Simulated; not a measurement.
# BaS: the cost of one run

Computed with an electronic-structure code (reference: DFT r2SCAN, plane waves, PAW, scalar-relativistic, no spin polarisation, unless a step's input says otherwise).

## (1) The structure to begin with

The structure is triclinic, space group P1 (No. 1). Conventional cell: a = 4.529 Å, b = 4.626 Å, c = 4.638 Å, α = 62.26°, β = 61.45°, γ = 61.56°. Ba (site symmetry 1) has 6 S at 3.18 to 3.40 Å as nearest neighbours. S (site symmetry 1) has 6 Ba at 3.18 to 3.40 Å as nearest neighbours.

Coordinates:

```cif
data_structure
_symmetry_space_group_name_H-M 'P1'
_symmetry_Int_Tables_number 1
_cell_length_a 4.5293
_cell_length_b 4.6260
_cell_length_c 4.6379
_cell_angle_alpha 62.262
_cell_angle_beta 61.453
_cell_angle_gamma 61.563
_cell_volume 71.41
loop_
_atom_site_label
_atom_site_type_symbol
_atom_site_symmetry_multiplicity
_atom_site_Wyckoff_symbol
_atom_site_fract_x
_atom_site_fract_y
_atom_site_fract_z
_atom_site_occupancy
Ba1 Ba 1 a 0.98864 0.99075 0.01228 1
S1 S 1 a 0.50530 0.50724 0.50579 1
```

## (2) The reference run

File input.yaml:

```yaml
crystal:
  lattice:
    - [-0.00369065, 3.38195826, 3.39124978]
    - [3.30982689, 0.07097505, 3.31658509]
    - [3.27142859, 3.26889527, 0.10937235]
  atoms:
    - { symbol: Ba, position: [0.98772, 0.011357, 0.991677] }
    - { symbol: S, position: [0.494213, 0.494701, 0.518323] }
kpoints:
  mp_grid: { grid: [5, 5, 5], shift: [0.0, 0.0, 0.0] }
magnetization:
  spin_polarized: false
scf:
  occupations: { method: fermi_dirac }
hamiltonian:
  pseudopotentials: { kind: paw }
  xc: r2scan
basis:
  ecutwfc: 500
output:
  forces: true
  stress: true
  eigenvalues: true
```

Command:

```sh
dft run input.yaml --threads 1 --pin off --max-ram 2560MiB --backend cpu --events-out ev --progress --plain --runs-dir out
```

What time and memory should one allow on 1 thread of Arm Neoverse V1, shared host?

About 20 s, with a peak of 0.57 GiB.
